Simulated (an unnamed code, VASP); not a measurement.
## MgSi3: VASP beside the unnamed code

```
CELL_PARAMETERS angstrom
-1.95327 1.95327 4.06306
1.95327 -1.95327 4.06306
1.95327 1.95327 -4.06306
ATOMIC_POSITIONS crystal
Mg 0.00000 0.00000 0.00000
Si 0.50000 0.50000 0.00000
Si 0.25000 0.75000 0.50000
Si 0.75000 0.25000 0.50000
```

The cell comes from a database or a generator and needn't be the stable form of this composition.

Alike in both runs: functional PBEsol; k mesh 16 × 16 × 16; occupations gaussian, width 0.1 eV; no spin polarisation.

The unnamed code relaxed the structure, and its values are those at the end. VASP's run is a single point on that final structure, the one shown.

```csv
,VASP,unnamed code
version,VASP 6.6.1,unnamed code
potentials or method,"VASP PAW PBE potentials, release 64 (Mg, Si)","scalar-relativistic, plane waves, PAW"
plane-wave cutoff (eV),520,420
valence electrons in the cell,14,22
```

```csv
,VASP,unnamed code,unnamed code less VASP
gap on the k mesh at the Fermi level (eV),none,none,-
pressure (GPa),0.0,0.0,-0.04
```

A gap of «none» marks a metal or a gap that the smearing closes. The two sets of potentials don't hold the same shells in valence.

Caveats: the PAW data sets were made with another functional, which shifts forces and pressure a little (VASP).
